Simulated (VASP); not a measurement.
Input of a VASP 6.6.1 run:

The input INCAR:

```
  PREC = Normal
  ENCUT = 520
  EDIFF = 1E-4
  ISMEAR = 0
  SIGMA = 0.15
  LREAL = F
  LASPH = T
  NELM = 60
  ALGO = Fast
  ISIF = 3
  LWAVE = F
  LCHARG = F
  GGA = PE
  IBRION = 2
  NSW = 24
  EDIFFG = -0.08
```

KPOINTS

```
Automatic mesh
0
Gamma
  6 6 6
```

File POSCAR:

```
GePd
1.0
    3.1950000000      0.0000000000      0.0000000000
    0.0000000000      3.1950000000      0.0000000000
    0.0000000000      0.0000000000      3.1950000000
Ge Pd
1 1
Direct
    0.5000000000      0.5000000000      0.5000000000
    0.0000000000      0.0000000000      0.0000000000
```

Potentials or basis: VASP PAW PBE potentials, release 64 (Ge_d, Pd).

Launch:

```console
$ cat potpaw_PBE.64/Ge_d/POTCAR potpaw_PBE.64/Pd/POTCAR > POTCAR
$ mpirun -np 1 vasp_std > vasp.out
```

**Question.** Predict the space group after relaxing (to 0.05 Å).

**Answer.** Pm-3m (No. 221).

**Question.** Estimate the band gap on the k mesh.

**Answer.** None (metal or under the smearing width).

**Question.** Predict the relaxed cell.

**Answer.** a = 3.159 Å, b = 3.159 Å, c = 3.159 Å, α = 90.00°, β = 90.00°, γ = 90.00°.

Step by step:
| step | energy change (eV) | largest force (eV/Å) | pressure (GPa) | volume (Å³) |
| --- | --- | --- | --- | --- |
| 1 | 0.0000 | 0.0000 | -2.31 | 32.61 |
| 2 | -0.0026 | 0.0000 | -0.05 | 31.52 |

Time and hardware: the PBE cell relaxation behind this (2 atoms in its input) took 6.7 s of wall time on one MPI rank of Intel Xeon Platinum 8375C (Ice Lake). The host was shared with other jobs, which can slow a run.
